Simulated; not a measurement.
## Cu started on a Si site in 4H-SiC, 96 atoms, charge −2

Method: DFT, PBEsol, PAW, plane waves.

Command:

```sh
dft run in.yaml --threads 8 --pin off --max-ram 118750MiB --runs-dir r --events-out ev --progress --plain --backend cuda --devices 0, --max-vram 170GiB
```

The input less its lattice and atoms (starting moments on atoms near the defect: 1 μB in all):

```yaml
crystal:
  symmetry: { detect: false }
kpoints:
  mp_grid: { grid: [1, 1, 1], shift: [0.25, 0.25, 0.25] }
hamiltonian:
  xc: pbesol
total_charge: -2
magnetization:
  spin_polarized: true
scf:
  occupations: { method: fermi_dirac, width: 0.01 }
relax:
  f_tol: 0.03
  max_steps: 80
  escape_saddle: false
  adjacent_minimum: "off"
output:
  forces: true
  eigenvalues: true
  populations: true
  charged_corrections: { epsilon: 9.7 }
```

Start:

```xyz
96
Lattice="9.2342 0.0000 0.0000 0.0000 10.6627 0.0000 0.0000 0.0000 10.0759" Properties=species:S:1:pos:R:3 pbc="T T T"
Si    9.2295    0.0210    5.0174
Si    3.1050    0.0081    5.0421
Si    1.5465    2.6267    5.0626
Si    0.0117    5.2937    5.0190
Si    6.1841    0.0095    5.0170
Si    4.6087    2.6423    5.0549
Si    1.5363    7.9880    5.0650
Si    7.6687    2.6551    5.0613
Si    6.1785    5.3313    5.0381
Si    4.6157    7.9809    5.0499
Si    7.7206    8.0082    5.0515
Si    0.0196    1.8339    2.5278
Si    3.0498    1.7788    2.5219
Si    1.5347    4.4446    2.5574
Si    0.0007    7.0846    2.5363
Si    6.1523    1.7724    2.5419
Si    4.6165    4.4715    2.5308
Si    3.0807    7.1075    2.4651
Si    1.5353    9.7865    2.5023
Si    7.6738    4.4362    2.5440
Si    6.1653    7.1081    2.5019
Si    4.6221    9.7787    2.5017
Si    7.6966    9.8085    2.5496
Si    1.5726    0.8946    7.5692
Si    9.2228    3.5556    7.5707
Si    4.6196    0.8817    7.5611
Si    3.0457    3.5979    7.5699
Si    1.5101    6.2141    7.5523
Si    9.2311    8.8513    7.5675
Si    7.6948    0.9005    7.5988
Si    6.1694    3.5362    7.5768
Si    4.6338    6.2085    7.5655
Si    3.0673    8.8984    7.5593
Si    7.6786    6.2255    7.5672
Si    6.1596    8.8650    7.5281
Si    0.0108   10.6428   10.0744
Si    3.0712    0.0315   10.0619
Si    1.5033    2.6744    0.0102
Si    9.1920    5.3322    0.0012
Si    6.1636   10.6541    0.0057
Si    4.6219    2.6876    0.0112
Si    3.0585    5.3154    0.0322
Si    1.5592    7.9739    0.0069
Si    7.7122    2.6274    0.0053
Si    6.1125    5.3334    0.0287
Si    4.6097    7.9682   10.0605
Si    7.6942    7.9920    0.0214
Cu    3.1187    5.3448    4.9920
C     9.2252    0.0008    1.9090
C     3.0608    0.0001    1.9096
C     1.5144    2.6656    1.8823
C     9.2275    5.3203    1.8992
C     6.1650   10.6510    1.8604
C     4.5938    2.6670    1.8953
C     3.0617    5.3218    1.9157
C     1.5398    7.9668    1.9199
C     7.7303    2.6926    1.9153
C     6.1703    5.3425    1.8820
C     4.6208    8.0025    1.9310
C     7.6770    8.0078    1.9069
C     0.0105   10.6357    6.8979
C     3.0888    0.0152    6.9298
C     1.5394    2.6410    6.9281
C     9.2221    5.3300    6.9632
C     6.1536    0.0444    6.9028
C     4.6270    2.6538    6.9189
C     3.0671    5.3236    6.9055
C     1.5130    8.0244    6.8950
C     7.6995    2.6437    6.9566
C     6.1660    5.3385    6.9086
C     4.6062    7.9822    6.9522
C     7.6727    7.9833    6.9030
C     0.0189    1.7697    4.4288
C     3.0888    1.7412    4.4116
C     1.5438    4.4860    4.4193
C     9.2221    7.0836    4.3869
C     6.1613    1.7536    4.3864
C     4.6160    4.4200    4.4323
C     3.0923    7.1183    4.4127
C     1.5322    9.7264    4.4199
C     7.6979    4.4622    4.4113
C     6.1554    7.0757    4.3955
C     4.6211    9.7990    4.4508
C     7.7306    9.7727    4.4630
C     1.5207    0.8915    9.4643
C     9.2325    3.5532    9.4502
C     4.5947    0.9003    9.4433
C     3.1086    3.5677    9.4398
C     1.5361    6.2008    9.4334
C     0.0081    8.9007    9.4814
C     7.7246    0.8847    9.4329
C     6.1485    3.5331    9.4654
C     4.6381    6.1786    9.4795
C     3.0894    8.8593    9.4621
C     7.7170    6.2367    9.4336
C     6.1314    8.8623    9.4792
```

Steps:

```tsv
step	energy less the first (eV)	largest force component (eV/Å)
start	0.000	3.125
1	-1.851	1.754
2	-2.572	0.527
3	-2.589	0.293
4	-2.605	0.038
5	-2.606	0.021
```

End:

```
Si Cu C
1.0
     9.23420    0.00000    0.00000
     0.00000   10.66274    0.00000
     0.00000    0.00000   10.07595
Si Cu C
47 1 48
Direct
  0.99929 0.99977 0.50019
  0.33342 0.99982 0.49973
  0.16679 0.25197 0.49987
  0.00366 0.49924 0.49978
  0.66748 0.00006 0.50026
  0.49944 0.25214 0.49997
  0.16971 0.74826 0.49877
  0.83326 0.25098 0.50009
  0.66388 0.49924 0.49962
  0.49775 0.74866 0.49882
  0.83361 0.74851 0.49946
  0.99999 0.16675 0.25170
  0.33313 0.16672 0.25081
  0.16670 0.41666 0.25202
  0.00053 0.66614 0.25029
  0.66629 0.16701 0.25168
  0.49980 0.41682 0.25180
  0.33347 0.66690 0.25161
  0.16661 0.91586 0.25135
  0.83303 0.41722 0.25199
  0.66619 0.66622 0.25024
  0.50007 0.91602 0.25135
  0.83330 0.91620 0.25058
  0.16657 0.08324 0.74988
  0.00056 0.33349 0.75012
  0.49994 0.08329 0.74988
  0.33312 0.33442 0.75129
  0.16876 0.58169 0.75050
  0.00048 0.83235 0.74950
  0.83333 0.08339 0.75034
  0.66583 0.33347 0.75013
  0.49779 0.58180 0.75038
  0.33335 0.83217 0.74968
  0.83330 0.58232 0.74947
  0.66631 0.83244 0.74956
  0.99991 0.99949 0.00040
  0.33328 0.99904 0.00046
  0.16698 0.24906 0.00120
  0.99984 0.50042 0.00077
  0.66672 0.99960 0.00041
  0.49935 0.24910 0.00119
  0.33324 0.49948 0.99883
  0.16593 0.74943 0.00049
  0.83324 0.25042 0.00088
  0.66668 0.50047 0.00069
  0.50078 0.74951 0.00052
  0.83333 0.74946 0.99993
  0.33365 0.50193 0.50808
  0.99990 0.99985 0.18783
  0.33334 0.99949 0.18796
  0.16628 0.24905 0.18752
  0.99927 0.49995 0.18695
  0.66683 0.00001 0.18786
  0.50004 0.24909 0.18751
  0.33324 0.49992 0.18634
  0.16601 0.75030 0.18659
  0.83321 0.25008 0.18831
  0.66716 0.50001 0.18708
  0.50087 0.75037 0.18657
  0.83344 0.74982 0.18737
  0.99952 0.99946 0.68799
  0.33321 0.99943 0.68770
  0.16643 0.24929 0.68826
  0.00021 0.49985 0.68797
  0.66699 0.99958 0.68802
  0.49974 0.24936 0.68823
  0.33324 0.49837 0.70408
  0.16673 0.74935 0.68746
  0.83313 0.24999 0.68814
  0.66637 0.49979 0.68798
  0.50000 0.74954 0.68751
  0.83331 0.74939 0.68726
  0.99853 0.16499 0.43937
  0.33313 0.16630 0.43861
  0.15751 0.41135 0.43413
  0.00051 0.66658 0.43806
  0.66739 0.16587 0.43937
  0.50979 0.41173 0.43386
  0.33402 0.67715 0.43217
  0.16526 0.91755 0.43905
  0.83364 0.41775 0.43945
  0.66680 0.66666 0.43802
  0.50177 0.91809 0.43899
  0.83332 0.91532 0.43848
  0.16648 0.08230 0.93819
  0.00016 0.33311 0.93866
  0.50011 0.08234 0.93818
  0.33321 0.33048 0.94043
  0.16485 0.58393 0.93976
  0.99953 0.83326 0.93763
  0.83334 0.08347 0.93865
  0.66625 0.33311 0.93869
  0.50170 0.58402 0.93980
  0.33334 0.83266 0.93816
  0.83324 0.58315 0.93751
  0.66721 0.83339 0.93765
```

Self-consistency was reached.

Time: 6.3 s of wall time on one NVIDIA GB200 with 8 processor threads, on a host shared with other runs; peak host memory 2 GiB.

(1) How much energy did the relaxation gain, and which atom moved most?

The moment started at 1 μB and ended at 1.0 μB; no other spin state is shown. The one k point has no symmetry partners, which can distort the end along one axis.

Answers

(1) 2.61 eV in 5 steps, from a start with small random displacements; atom 67 (C) moved 0.19 Å, the median atom 0.03 Å (drift of the whole cell removed).
